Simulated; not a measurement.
## Charge transition levels of Cr started on a Ba site in cubic perovskite BaTiO3

Supercell of 40 atoms (a = 7.940 Å, b = 7.940 Å, c = 7.940 Å, α = 90.00°, β = 90.00°, γ = 90.00°), the single k point (¼, ¼, ¼) without its symmetry partners, the program with PAW and plane waves, without spin–orbit coupling. Each charge state was relaxed with PBEsol; where several starts ran, each row takes the lowest. The valence top and gap of the host come from its small cell on a dense mesh, with the band extrema sought between the mesh points, lined up by the mean potential. Energies hold the monopole and alignment terms (assumed dielectric constant 300) and put the Fermi level at the host's valence top.

PBEsol (host gap 1.81 eV):

```
charge  energy less that of q = +4 (eV)         moment (μB)  nearest atoms to the placed atom or the middle of the vacant sites (Å)
   +4*                            0.000                 0.0                         O 1.69, O 1.78, O 1.78, O 1.82, O 1.82, Ti 2.72
    +3                           -1.140                 1.0                         O 1.53, O 1.89, O 1.89, O 1.90, O 1.90, Ti 2.98
    +2                            0.251                 2.0                         O 1.87, O 1.87, O 1.90, O 2.01, O 2.01, Ti 2.77
    +1                            0.544                 3.0                         O 1.84, O 2.02, O 2.02, O 2.06, O 2.06, Ti 2.79
    0*                            2.153                 4.0                        O 1.98, O 1.98, O 1.98, O 1.98, Ti 2.90, Ti 2.94
   −1*                            4.530  3.0 (absolute 4.7)                        O 1.99, O 1.99, O 1.99, O 1.99, Ba 2.89, Ti 2.90
```

Task: Where do the PBEsol transition levels lie? A level (q/q′) is [E(q′) − E(q)]/(q − q′).

Result: Among the charges computed, from the valence top: (+4/+3) at -1.14 eV (with a starred state), below the gap; (+3/+1) at 0.84 eV; (+1/0) at 1.61 eV (with a starred state); (0/−1) at 2.38 eV (with a starred state), above the gap. The state +2 is never the lowest among those computed.

* the charge sits partly or wholly in a band of the host, so this cell can't place a level with this state, and a match or miss with it says little.

A level within a few tenths of an eV of an edge may be shallow, or near the edge only because that functional's gap is too small. A cell of this size at one k point can't place a shallow carrier.

Semilocal functionals tend to spread a hole or an electron that a hybrid traps.

Each state relaxed from few starts and may have missed a lower structure; the structure can change with the charge, also beyond the atoms listed.

The alignment term reaches 0.89 eV here, and the levels are uncertain by a good part of that.

The ideal cubic host may itself distort around the defect, which enters these energies.

By PBEsol the host's top filled band at this k point lies 0.19 eV below the valence top and its lowest empty band 0.53 eV above the conduction edge. A charge in those bands shifts the levels by as much, and the point-charge term doesn't apply to it.

A level outside the gap means that one of its two charge states isn't stable for a Fermi level in the gap, in this cell.

The moments of the unmarked states +3, +2 and +1 fit Cr(V) d¹, Cr(IV) d² and Cr(III) d³. Their only mutual level, (+3/+1) at 0.84 eV, lies near mid-gap and transfers two electrons at once, the signature of an effective negative U: the gain from bonding and relaxation outweighs the repulsion between the added d electrons.

The geometry suggests why. In the +3 state one Cr–O contact shrinks to 1.53 Å, typical of a multiple oxo bond, which a single d electron in a nonbonding orbital leaves intact. A second electron of parallel spin must enter an orbital that is π-antibonding to that oxygen, and the short bond is gone at +2. The third electron probably then gains from exchange and the ligand-field stability of a half-filled t₂g-like shell, leaving Cr(IV) unfavourable against its neighbours.

The Cr–O distances, far shorter than usual Ba–O bonds, also imply that Cr has moved well off the centre of the Ba cage. Whether Cr would prefer this site to the Ti site isn't shown.

Wall time of the runs: PBEsol single point (7 runs), 1.1 to 22 s each on 2 to 8 threads, plus one NVIDIA GB200 or GB300 GPU for 3 of the runs; PBEsol relaxation (6 runs, 40 atoms), 18 s to 4.4 min each on 7 to 8 threads, plus one NVIDIA GB200 GPU for 2 of the runs. They ran on 2 to 8 threads of AMD EPYC 7R13 or Arm Neoverse V2 (where recorded), plus one NVIDIA GB200 or GB300 GPU for 5 of the runs. Launch command of the longest: `dft run in.yaml --threads 7 --pin off --max-ram 13300MiB --runs-dir r --events-out ev --progress --plain`. The times give a sense of scale, and aren't a controlled comparison. Some machines were shared, so the times are rough. The program was a development build.
